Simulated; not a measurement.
## Mo2C — Mo-97 nuclear quadrupole resonance

Cell: a COD entry, its atoms then relaxed with PBE in this cell.

```cif
data_Mo2C
_symmetry_space_group_name_H-M 'Pbcn'
_symmetry_Int_Tables_number 60
_cell_length_a 4.7350
_cell_length_b 6.0250
_cell_length_c 5.2100
_cell_angle_alpha 90.000
_cell_angle_beta 90.000
_cell_angle_gamma 90.000
loop_
_atom_site_label
_atom_site_type_symbol
_atom_site_symmetry_multiplicity
_atom_site_Wyckoff_symbol
_atom_site_fract_x
_atom_site_fract_y
_atom_site_fract_z
Mo Mo 8 d 0.2455 0.1221 0.0796
C C 4 c 0.0000 0.3770 0.2500
```

One atom of each set is listed.

All values are calculated (DFT, LDA, plane waves and PAW, scalar-relativistic, 420 eV cutoff, Γ-centred 9×7×9 k-points, Fermi–Dirac smearing 0.05 eV), not measured.

Mo-97: I = 5/2, Q = 255.0 mb (year-2017 value). Static lattice, zero field.

**Question.** The simulated lines lie at 7.03, 10.5 MHz. What are |C_Q|, η and |V_zz| at Mo?

**Answer.** For I = 5/2 and η = 0 the lines are 3|C_Q|/20 and twice that; η pulls their ratio below 2. Here |C_Q| = 36.8 MHz, η = 0.54 and |V_zz| = 5.96 × 10²¹ V/m². The calculation gives V_zz negative; the lines don't show the sign. The site has 3 C at 2.10–2.12 Å.

At this cell the LDA pressure is -10 GPa, so with LDA the cell would shrink if it were relaxed. The run finds no gap above 0.1 eV (a metal, or nearly one), so the gradients can move by 10 % or more with the k-mesh. Without spin–orbit coupling (the program notes it for Mo) the gradients can shift by some per cent, and by up to a factor of two, as the program warns.

The run took 11 s of wall time (42 s of CPU time) and 1.1 GiB at its peak, on 4 threads of Intel Xeon 6975P-C (Granite Rapids) (x86_64; 16 cores open to the job, memory cap 8.0 GiB, no GPU), a shared host with a load of 0.1 a core.
